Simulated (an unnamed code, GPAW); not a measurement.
# Ballistic transport through benzoquinonedithiol between two Au chains, from relaxation to T(E), part 2 of 4

How well does benzoquinonedithiol between two Au chains conduct once its atoms have relaxed, and how much do cheaper levels lose?

GPAW 26.7.0 and the unnamed code; unnamed-code plane waves; relaxation of the junction with the lead ends held; PAW set soft_1 (the session's first sound run).

So far. Step 2 (Relaxation): The relaxation lowered the energy of the cell by 1.83 eV.

**3. Plane waves, PBE**

A plane-wave run comes first: its basis does not favour the atoms, so it serves as the reference for the orbital bases.

This step: unnamed-code plane waves; Landauer transmission by layers, zero bias; PAW set soft_1 (unnamed code).

The input, input.yaml:

```yaml
crystal:
  lattice:
    - [11.8306257858, 0.0, 0.0]
    - [0.0, 9.0, 0.0]
    - [0.0, 0.0, 37.9400066722]
  atoms:
    - { symbol: Au, position: [0.5, 0.5, 0.0342646223] }
    - { symbol: Au, position: [0.5, 0.5, 0.102793867] }
    - { symbol: Au, position: [0.5, 0.5, 0.1713231117] }
    - { symbol: Au, position: [0.5, 0.5, 0.2398523563] }
    - { symbol: Au, position: [0.5163577127, 0.5932979853, 0.3060600685] }
    - { symbol: Au, position: [0.4742945558, 0.4974684641, 0.3702115335] }
    - { symbol: S, position: [0.3853979425, 0.4825448425, 0.4235382745] }
    - { symbol: H, position: [0.6324005664, 0.5179699827, 0.4482845565] }
    - { symbol: C, position: [0.4577112402, 0.4942520952, 0.4632581004] }
    - { symbol: C, position: [0.5710702084, 0.5090809835, 0.469656047] }
    - { symbol: C, position: [0.3783071948, 0.4854014033, 0.4948128447] }
    - { symbol: O, position: [0.2756253461, 0.4746312291, 0.4906611132] }
    - { symbol: O, position: [0.722586474, 0.5250182092, 0.5093981406] }
    - { symbol: C, position: [0.6199109788, 0.5141064617, 0.5052506986] }
    - { symbol: C, position: [0.4271585534, 0.4903637336, 0.5304012971] }
    - { symbol: C, position: [0.540526166, 0.5052026839, 0.5368023684] }
    - { symbol: H, position: [0.3658855641, 0.4814453339, 0.551788644] }
    - { symbol: S, position: [0.6127752613, 0.5167099686, 0.5765298234] }
    - { symbol: Au, position: [0.5239763543, 0.5022648523, 0.6298790926] }
    - { symbol: Au, position: [0.4798338985, 0.4075972337, 0.6939686769] }
    - { symbol: Au, position: [0.5, 0.5, 0.7601476437] }
    - { symbol: Au, position: [0.5, 0.5, 0.8286768883] }
    - { symbol: Au, position: [0.5, 0.5, 0.897206133] }
    - { symbol: Au, position: [0.5, 0.5, 0.9657353777] }
kpoints:
  mp_grid: { grid: [1, 1, 2] }
hamiltonian:
  xc: pbe
  pseudopotentials: { kind: paw, paw: { folder: soft_1 } }
scf:
  occupations: { method: fermi_dirac, width: 0.1 }
output:
  transmission:
    leads: [[0, 1]]
    e_range: [-2, 2]
    de: 0.025
    kmesh: [1, 1]
    reduced_basis: true
  write_potential: true
  write_density: true
  volumetric_format: npy
  elf: true
```

Launch:

```
dft run input.yaml --threads 4 --pin off --max-ram 8192MiB --backend cpu --events-out ev --progress --plain --runs-dir out
```

Numbers of over 12 decimals in the logs are rounded to 6 here.

Log:

```text
[...]
Crystal: 24 atoms, lattice volume = 4039.686 Å³
Basis set: ecut = 420 eV, 78867 PW (Γ)
Bands: 167, of which v1, the nominal top of the filled ones, is band 139 counted from 1 (138 counted from 0)
Symmetry: 1 space group operations
[...]
k-points: 2
[...]
SCF iter   1: F=—  HF=-162281.916707 eV  |F-HF|=—  |Δ(HF+E_count)|=         —  Δρ=3.02e-2  dr2=8.80e1  ethr=3.10e-3  ⟨swp⟩=8.5  Hψ=1605  notcnv=0  defer=9
[...]
SCF iter  16: F=-162270.277190 eV  HF=-162270.277190 eV  |F-HF|=1.70e-7  |Δ(HF+E_count)|=   2.92e-7  Δρ=7.89e-7  dr2=4.44e-8  ethr=3.60e-11  ⟨swp⟩=22.0  Hψ=1797  notcnv=0
SCF 1 converged in 16 iterations: F = -162270.277190 eV  dr2 = 4.44e-8
[...]
transmission: 6 of 56 steps passed
transmission: 12 of 56 steps passed
[...]
transmission: 56 of 56 steps passed
WARN: The output density's exchange-correlation potential varies sharply where the density is thin. Do not read a vacuum level from v_tot or v_xc, or from such a field of the output density. On a cell that repeats whose density bears no net charge and no dipole along the vacuum's axis use v_es (v_loc + v_h of the components); under efield.dipole_correction with no amplitude use v_es + v_field, which holds any externa [...]
SCF converged after 16 iterations
Free energy (F): -162270.277190 eV
[...]
Internal energy: -162269.730091 eV  (E = F + TS)
E sigma→0 (E₀):  -162270.003640 eV
Entropy (-TS):   -0.547099 eV (-22.796 meV/atom)
Fermi energy:    -4.691943 eV
[...]
--- Band table (eV) ---
  k-point 0: bands = [... 135 lower, -4.9863, -4.9048, -4.8811, -4.8136, -4.7356, -4.3379, -3.5450, -3.2006, ... 24 higher]
  k-point 1: bands = [... 135 lower, -4.9865, -4.8862, -4.8780, -4.8718, -4.6902, -4.3462, -3.5482, -3.1919, ... 24 higher]
--- Transmission ---
  basis      : 929 plane waves across, 56 finite elements along
  points     : 1, standing for a mesh of 1 x 1
  filling    : by the input's occupations and mesh, since the crystals that have channels conduct as metals do. If one of these is a semiconductor, that mesh has misplaced its level
  energies   : 161 from -2.000000 to 2.000000 eV about the Fermi level, 0.025000 eV apart; the leads are filled to 0.000000 eV, and channels, transmission and decay are at 0.000000 eV
  crystal 0  : Au1, at the sites [0, 1], period 2.6000 Å, over 20.80 Å; its Hamiltonian steps by up to 49.5 meV: too much for a lead, lay more layers or, if its atoms are ordered, name the step of that order
    offset         : up to 0.0000 Å between an atom of the period and one for which it stands
    filled         : 93.6 meV over the level at which it is neutral
    channels       : 1.000000e0 a spin
    conductance    : 7.4879e13 S/m² at 300 K; may be off by some 0.0 % by where its bands' edges are placed, 66.5 % from the distance to neutral
  junction   : crystal 0 to crystal 0, 0.70 to 36.04 Å
    transmission   : 3.040204e-1 a spin
    conductance    : 2.7487e13 S/m² at 300 K (2.4412e13 on every other energy)
    error estimate : 11.2 % from the energy spacing and 0.0 % from band edges of the leads and from resonances (wavevectors taken as independent; lower de), 238.4 % from the steps of its leads' Hamiltonians or their offsets (lay more layers), 0.2 % from the distance to neutral
    resistance     : 2.3026e-2 Ω µm² beyond half of each lead's own
```

Elapsed: 66 min, on 4 threads of AMD EPYC 7B13 (Zen 3), shared host; peak memory 6.6 GiB; 3.5 h of CPU time.

In the SCF lines HF is the Harris–Foulkes energy and dr2 the Hartree energy of the density residual, in eV; the loop may stop once dr2 is under the threshold and the program's other checks hold. Hψ counts applications of the Hamiltonian.

Numbers from this step:

```
free energy                                             : -162270.2772 eV
lead level                                              : 0 eV from the Fermi level
transmission at the Fermi level (one spin)              : 0.3040
open channels of the lead at the Fermi level (one spin) : 1
step of the potential along the lead                    : 49.5 meV
offset of the lead                                      : 0 Å
filling of the lead less its bulk value, in size        : 93.6 meV
conductance                                             : 0.3777 G₀
```

One spin. Table of transmission, zone mean by energy, zero at the Fermi level:

energy (eV), log10 transmission, zone mean and a bar from the least value:
```
   -2.000       -1.7 #######################
   -1.900       -1.6 #######################
   -1.800       -1.0 ##########################
   -1.700       -1.4 ########################
   -1.600       -1.9 ######################
   -1.500       -2.0 #####################
   -1.400       -1.3 ########################
   -1.300       -1.5 ########################
   -1.200       -1.2 #########################
   -1.125        0.0 ##############################
   -1.100       -0.2 #############################
   -1.000       -0.9 ##########################
   -0.900       -0.9 ##########################
   -0.800       -0.8 ##########################
   -0.725       -0.1 #############################
   -0.700       -0.9 ##########################
   -0.600       -1.0 #########################
   -0.500       -0.5 ############################
   -0.400        0.1 ##############################
   -0.300       -0.6 ###########################
   -0.200       -0.6 ###########################
   -0.100       -0.6 ###########################
   -0.025       -0.1 #############################
    0.000       -0.5 ############################
    0.100       -1.8 ######################
    0.200       -2.6 ###################
    0.300       -3.1 #################
    0.400       -3.6 ###############
    0.500       -4.0 #############
    0.600       -4.5 ###########
    0.700       -5.0 #########
    0.800       -5.7 ######
    0.900       -7.2 
    1.000       -5.4 #######
    1.100       -4.8 ##########
    1.200       -4.2 ############
    1.300       -3.7 ###############
    1.400       -2.9 ##################
    1.500       -0.5 ###########################
    1.600       -2.7 ###################
    1.700       -3.1 #################
    1.800       -3.3 ################
    1.900       -3.4 ################
    2.000       -3.4 ################
```

One spin. Open channels, zone mean against energy, zero at the Fermi level:

```tsv
energy (eV)	open channels, zone mean
-2.000	3
-1.800	3
-1.600	3
-1.400	5
-1.200	5
-1.000	6
-0.800	4
-0.600	4
-0.400	4
-0.200	3
0.000	1
0.200	1
0.400	1
0.600	1
0.800	1
1.000	1
1.200	1
1.400	1
1.600	1
1.800	1
2.000	1
```

Crystal 0, spin -, k parallel (0, 0); distinct values, listed up to 1.5 1/Å. Im kz of the slowest decaying states against energy, zero at the Fermi level:

```tsv
energy (eV)	decay 1 (Å⁻¹)	decay 2 (Å⁻¹)	decay 3 (Å⁻¹)	decay 4 (Å⁻¹)
-2.000	0.629	0.718	0.719	1.43
-1.800	0.560	0.595	0.595	1.41
-1.600	0.411	0.411	0.478	1.39
-1.400	0.375	1.37	1.41	1.41
-1.200	0.225	1.35	1.39	1.39
-1.000	1.33	1.37	1.37	1.45
-0.800	0.322	0.322	1.31	1.35
-0.600	0.517	1.29	1.33	1.33
-0.400	0.634	1.28	1.31	1.31
-0.200	0.0875	0.718	1.26	1.29
0.000	0.119	0.120	0.245	0.784
0.200	0.195	0.196	0.335	0.838
0.400	0.243	0.244	0.404	0.883
0.600	0.279	0.279	0.460	0.922
0.800	0.305	0.306	0.507	0.955
1.000	0.326	0.326	0.547	0.985
1.200	0.342	0.343	0.581	1.01
1.400	0.354	0.355	0.611	1.03
1.600	0.363	0.363	0.638	1.05
1.800	0.368	0.368	0.661	1.05
2.000	0.369	0.370	0.682	1.03
```

Crystal 0, spin -, k parallel (0, 0). Table of Re kz of states that move upwards by energy, zero at the Fermi level:

```tsv
energy (eV)	channel 1 (Å⁻¹)	channel 2 (Å⁻¹)	channel 3 (Å⁻¹)	channel 4 (Å⁻¹)	channel 5 (Å⁻¹)	channel 6 (Å⁻¹)
-2.0000	-0.695	-0.694	0.644	-	-	-
-1.7500	-0.615	-0.615	0.679	-	-	-
-1.5000	-0.541	-0.541	0.716	-	-	-
-1.2500	-0.470	-0.469	0.505	0.505	0.757	-
-1.0000	-0.399	-0.398	0.201	0.805	0.885	0.885
-0.7500	-0.325	-0.325	0.394	0.866	-	-
-0.5000	-0.245	-0.244	0.515	0.953	-	-
-0.2500	-0.142	-0.141	0.603	1.14	-	-
0.0000	0.670	-	-	-	-	-
0.2500	0.721	-	-	-	-	-
0.5000	0.762	-	-	-	-	-
0.7500	0.797	-	-	-	-	-
1.0000	0.828	-	-	-	-	-
1.2500	0.856	-	-	-	-	-
1.5000	0.882	-	-	-	-	-
1.7500	0.907	-	-	-	-	-
2.0000	0.931	-	-	-	-	-
```

The electrostatic potential energy of an electron (with the applied field's), less the Fermi level, planar mean oscillates, so the rows of the table below give means over windows of 1 Å about each position, cut where the curve ends. Its first 14 maxima inside the range that stand out by 2 % of the span (Å: eV): 2.7: 6.15, 5.2: 6.13, 7.9: 6.11, 10.4: 6.00, 12.7: 5.89, 15.1: 5.76, 16.9: 5.44, 18.1: 4.83, 19.9: 4.83, 21.0: 5.44, 22.8: 5.76, 25.2: 5.89, 27.6: 6.00, 30.1: 6.11. Its first 14 minima: 1.3: 4.95, 3.9: 4.93, 6.5: 4.95, 9.0: 4.88, 11.6: 4.83, 14.1: 4.74, 16.2: 5.05, 17.8: 4.67, 19.0: 3.88, 20.3: 4.67, 21.8: 5.05, 23.9: 4.74, 26.4: 4.83, 28.9: 4.88.

Electrostatic potential energy of an electron (with the applied field's), less the Fermi level, planar mean against z; means over each step:

```tsv
z (Å)	electrostatic potential energy of an electron (with the applied field's), less the Fermi level, planar mean (eV)
0	6.03
1	5.21
2	5.62
3	5.82
4	5.08
5	5.96
6	5.39
7	5.38
8	5.93
9	5.02
10	5.70
11	5.39
12	5.14
13	5.69
14	4.87
15	5.52
16	5.15
17	5.24
18	4.73
19	4.18
20	4.75
21	5.26
22	5.17
23	5.50
24	4.88
25	5.72
26	5.09
27	5.46
28	5.65
29	5.04
30	5.97
31	5.32
32	5.45
33	5.92
34	5.06
35	5.87
36	5.55
37	5.25
```

The valence density, planar mean oscillates, so the rows of the table below give means over windows of 2.52 Å about each position, cut where the curve ends. Its maxima inside the range that stand out by 2 % of the span (Å: e/Å³): 1.3: 0.162, 3.9: 0.161, 6.5: 0.162, 9.0: 0.161, 11.6: 0.162, 14.1: 0.162, 19.0: 0.134, 23.9: 0.162, 26.4: 0.162, 28.9: 0.161, 31.4: 0.162, 34.1: 0.161, 36.6: 0.162. Its minima: 2.7: 0.0118, 5.2: 0.0114, 7.9: 0.0117, 10.4: 0.0126, 12.9: 0.0144, 15.1: 0.0224, 22.8: 0.0224, 25.0: 0.0144, 27.6: 0.0126, 30.1: 0.0117, 32.8: 0.0114, 35.3: 0.0118.

Valence density, planar mean against z; means over each step:

```tsv
z (Å)	valence density, planar mean (e/Å³)
1.26	0.0705
3.78	0.0704
6.30	0.0705
8.82	0.0704
11.34	0.0711
13.86	0.0720
16.38	0.0398
18.90	0.103
21.42	0.0424
23.94	0.0724
26.46	0.0712
28.98	0.0705
31.50	0.0706
34.02	0.0704
36.54	0.0706
```

ELF in the ca plane at fractional y = 0.494, with atoms of Au and S and C and O and H within 0.2 Å of it. It is the smooth field of the valence electrons, not physical close to the nuclei.

Values, 13 rows by 16 columns, each cell a mean:
```
0.00 0.00 0.00 0.00 0.00 0.00 0.00 0.00 0.00 0.00 0.00 0.00 0.00 0.00 0.00 0.00
0.00 0.00 0.00 0.00 0.04 0.09 0.06 0.01 0.00 0.00 0.00 0.00 0.00 0.00 0.00 0.00
0.00 0.00 0.00 0.01 0.19 0.64 0.61 0.12 0.14 0.08 0.00 0.00 0.00 0.00 0.00 0.00
0.01 0.01 0.11 0.50 0.15 0.72 0.76 0.23 0.78 0.41 0.04 0.05 0.01 0.01 0.02 0.05
0.11 0.11 0.20 0.99 0.61 0.51 0.49 0.38 0.62 0.57 0.25 0.21 0.09 0.11 0.11 0.21
0.33 0.33 0.09 0.54 0.49 0.63 0.70 0.62 0.55 0.55 0.53 0.34 0.27 0.29 0.24 0.45
0.59 0.43 0.43 0.48 0.60 0.22 0.56 0.58 0.27 0.35 0.58 0.33 0.40 0.40 0.30 0.63
0.48 0.43 0.50 0.68 0.63 0.59 0.58 0.73 0.28 0.19 0.33 0.20 0.34 0.34 0.23 0.39
0.23 0.31 0.73 0.59 0.31 0.57 0.37 0.91 0.61 0.03 0.10 0.07 0.18 0.18 0.09 0.16
0.03 0.12 0.69 0.30 0.66 0.75 0.44 0.20 0.23 0.00 0.01 0.01 0.05 0.05 0.01 0.02
0.00 0.01 0.10 0.02 0.36 0.57 0.36 0.02 0.00 0.00 0.00 0.00 0.00 0.00 0.00 0.00
0.00 0.00 0.00 0.00 0.02 0.05 0.04 0.01 0.00 0.00 0.00 0.00 0.00 0.00 0.00 0.00
0.00 0.00 0.00 0.00 0.00 0.00 0.00 0.00 0.00 0.00 0.00 0.00 0.00 0.00 0.00 0.00
```
Columns run along c (16.0 Å, from fractional 0.35 to 0.78 of the cell), rows up along a (11.8 Å). Atoms in or near the plane, at fractional coordinates: Au at (0.37, 0.47), S at (0.42, 0.39), C at (0.46, 0.46), C at (0.47, 0.57), C at (0.49, 0.38), O at (0.49, 0.28), C at (0.51, 0.62), C at (0.53, 0.43), C at (0.54, 0.54), H at (0.55, 0.37), Au at (0.63, 0.52), Au at (0.76, 0.50).

Electrostatic potential energy in the ca plane at fractional y = 0.494, with atoms of Au and S and C and O and H within 0.2 Å of it. With pseudopotentials it is smooth inside the atoms' cores, unlike the true potential.

Ten even steps from '0' (-49 eV) to '9' (2 eV), each cell a mean:
```
99999999999999999999999999999999999999999999
99999999999999999999999999999999999999999999
99999999999999999999999999999999999999999999
99999999999999999999999999999999999999999999
99999999999999999999999999999999999999999999
99999999999999999999999964699999999999999999
99999999999999999999999720289999999999999999
99999999999999999988999732589986568999999999
99999999999999999854677400488840005888899999
99999999999999999975103400455640004764468999
89876789875578999986102776500164357510015898
88755688510026899986336888610378888500004886
89877888400005877761005887523789999741137875
99999998620026621252015445100589999987789987
99999999986677302037772003423358999999999999
99999999999998521268884015887458999999999999
99999999999999887899983027999999999999999999
99999999999999999999982027999999999999999999
99999999999999999999997689999999999999999999
99999999999999999999999999999999999999999999
99999999999999999999999999999999999999999999
99999999999999999999999999999999999999999999
99999999999999999999999999999999999999999999
99999999999999999999999999999999999999999999
```
Columns run along c (16.0 Å, from fractional 0.27 to 0.69 of the cell; values clipped at the 3rd and 97th percentile), rows up along a (11.8 Å). Atoms in or near the plane, at fractional coordinates: Au at (0.37, 0.47), S at (0.42, 0.39), C at (0.46, 0.46), C at (0.47, 0.57), C at (0.49, 0.38), O at (0.49, 0.28), C at (0.51, 0.62), C at (0.53, 0.43), C at (0.54, 0.54), H at (0.55, 0.37), Au at (0.63, 0.52).

Valence density in the ca plane at fractional y = 0.494, with atoms of Au and S and C and O and H within 0.2 Å of it. It is the smooth field of the valence electrons, not physical close to the nuclei.

Values in units of 1e0 e/Å³, 13 rows by 16 columns, each cell a mean:
```
0.0 0.0 0.0 0.0 0.0 0.0 0.0 0.0 0.0 0.0 0.0 0.0 0.0 0.0 0.0 0.0
0.0 0.0 0.0 0.0 0.0 0.0 0.0 0.0 0.0 0.0 0.0 0.0 0.0 0.0 0.0 0.0
0.0 0.0 0.0 0.0 0.0 0.0 0.4 0.2 0.0 0.0 0.0 0.0 0.0 0.0 0.0 0.0
0.0 0.0 0.0 0.0 0.0 0.1 2.7 1.5 0.1 0.2 0.0 0.0 0.0 0.0 0.0 0.0
0.0 0.0 0.0 0.0 0.7 0.6 1.6 0.8 0.5 0.9 0.4 0.2 0.1 0.0 0.0 0.0
0.2 0.8 0.2 0.0 0.7 1.7 1.1 1.4 1.2 0.9 1.4 5.8 0.7 0.3 0.2 0.7
1.0 9.1 1.8 0.3 0.9 1.4 0.3 1.5 0.8 0.2 1.4 7.4 0.9 1.4 0.9 2.2
0.5 3.8 1.1 0.8 1.2 1.4 1.4 1.7 0.9 0.0 0.1 0.4 0.1 0.5 0.4 0.4
0.0 0.1 0.3 0.9 0.4 0.9 2.0 0.4 0.6 0.0 0.0 0.0 0.0 0.0 0.0 0.0
0.0 0.0 0.0 0.1 0.1 1.7 3.1 0.1 0.0 0.0 0.0 0.0 0.0 0.0 0.0 0.0
0.0 0.0 0.0 0.0 0.0 0.1 0.2 0.0 0.0 0.0 0.0 0.0 0.0 0.0 0.0 0.0
0.0 0.0 0.0 0.0 0.0 0.0 0.0 0.0 0.0 0.0 0.0 0.0 0.0 0.0 0.0 0.0
0.0 0.0 0.0 0.0 0.0 0.0 0.0 0.0 0.0 0.0 0.0 0.0 0.0 0.0 0.0 0.0
```
Columns run along c (16.0 Å, from fractional 0.33 to 0.76 of the cell), rows up along a (11.8 Å). Atoms in or near the plane, at fractional coordinates: Au at (0.37, 0.47), S at (0.42, 0.39), C at (0.46, 0.46), C at (0.47, 0.57), C at (0.49, 0.38), O at (0.49, 0.28), C at (0.51, 0.62), C at (0.53, 0.43), C at (0.54, 0.54), H at (0.55, 0.37), Au at (0.63, 0.52).

The largest of the program's own error estimates on the conductance is 238 %. T at the Fermi level is 0.304; the potential still steps by 49.5 meV from one lead period to the next, more than the program accepts for a lead, so the cell is too short for a firm reference, and the program's own error estimates apply.

(Continued in part 3 of 4.)

[Logs are printed without paths, hosts, clocks, repeated set-up lines and the standing remarks that a program may print on its own settings, such as how far it seeks lower states.]

[Hosts, paths, dates, database ids (printed as entryN), source tags and the programs' standing remarks are cut or masked in the printed files.]
